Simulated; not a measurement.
# Energy ranking of Hf2AlN3 structures

The calculation used DFT PBE, scalar-relativistic, plane waves, PAW. Settings: cutoff 420 eV, Γ-centred meshes spaced at most about 0.3 Å⁻¹, and about 0.25 Å⁻¹ or finer for metals (2π included), Gaussian smearing. No spin polarisation.

The zero of energy is the elements' standard structures at the same level (N₂ as a molecule); no fitted shifts are applied.

All energies are static (0 K, no zero-point motion). Only the structures computed here compete, so a lower one can exist. These runs have no spin–orbit coupling, which can matter for Hf.

Invented guesses were relaxed alike, and ends that match in structure were merged. ΔE counts from the first row. Coordination counts N atoms around Al and Hf (those within 1.25 times the shortest such distance or 1.15 times the sum of covalent radii, 1.27 where that leaves under three; a plus sign parts nearer from farther groups). The ends were matched against large subsets of the Crystallography Open Database and the Materials Project, so a missing match doesn't prove that a structure is unreported.

```
#                            reached from  type and space group  atoms  Å³/atom  coordination  ΔE (meV/atom)  gap on mesh (eV)  in databases
1    Hf and Al ordered on rock salt sites       P-3m1 (No. 164)      6     10.8    Hf 6, Al 6              0              0.00      no match
2    Hf and Al ordered on rock salt sites      I4/mmm (No. 139)      6     10.9  Hf 6, Al 2+4             17              0.00      no match
3  Hf and Al ordered on zinc blende sites        P3m1 (No. 156)      6     13.6    Hf 4, Al 4            140              0.00      no match
4          Hf/Al ordered on a cell of HfN    P6_3/mmc (No. 194)     12     11.0    Hf 6, Al 6            163              0.00      no match
5  Hf and Al ordered on zinc blende sites       I-4m2 (No. 119)      6     13.5    Hf 4, Al 4            186              0.00      no match
6     Hf and Al ordered on wurtzite sites      P6_3mc (No. 186)     12     13.6    Hf 4, Al 4            212              0.00      no match
```

The lowest: Space group P-3m1 (No. 164), trigonal, a = 3.109 Å, c = 7.741 Å. Hf is surrounded by 6 N at 2.21–2.31 Å, 9 Hf at 3.11–3.15 Å and 3 Al at 3.14 Å; around Al lie 6 N at 2.12 Å, 6 Al at 3.11 Å and 6 Hf at 3.14 Å; N on a site of symmetry 3m is surrounded by 3 Al at 2.12 Å and 3 Hf at 2.31 Å; N on a site of symmetry -3m has 6 Hf at 2.21 Å. Its energy over the elements is −1.38 eV/atom. Whether it is stable depends on the other phases of the system, which aren't compared here. An observed structure of this formula, if there is one, may be missing.

```cif
data_structure
_symmetry_space_group_name_H-M 'P-3m1'
_symmetry_Int_Tables_number 164
_cell_length_a 3.1091
_cell_length_b 3.1091
_cell_length_c 7.7408
_cell_angle_alpha 90.000
_cell_angle_beta 90.000
_cell_angle_gamma 120.000
_cell_volume 64.80
loop_
_atom_site_label
_atom_site_type_symbol
_atom_site_symmetry_multiplicity
_atom_site_Wyckoff_symbol
_atom_site_fract_x
_atom_site_fract_y
_atom_site_fract_z
_atom_site_occupancy
Hf1 Hf 2 d 0.33333 0.66667 0.66681 1
Al1 Al 1 a 0.00000 0.00000 0.00000 1
N1 N 2 d 0.66667 0.33333 0.85498 1
N2 N 1 b 0.00000 0.00000 0.50000 1
```

The second: Space group I4/mmm (No. 139), tetragonal, a = 3.132 Å, c = 13.340 Å. Hf has 5 N at 2.22–2.23 Å, 1 N at 2.42 Å, 8 Hf at 3.12–3.13 Å and 4 Al at 3.15 Å; Al is surrounded by 2 N at 2.02 Å, 4 N at 2.21 Å, 4 Al at 3.13 Å and 8 Hf at 3.15 Å; around N on a site of symmetry 4mm lie 1 Al at 2.02 Å, 4 Hf at 2.22 Å and 1 Hf at 2.42 Å; N on a site of symmetry 4/mmm is surrounded by 4 Al at 2.21 Å and 2 Hf at 2.23 Å. Counting N atoms around Al and Hf, the first has Hf 6, Al 6 and the second has Hf 6, Al 2+4. Cells relaxed within their symmetry can be saddle points. Some types were kept out of the candidates beforehand, so the set may lack a known form.
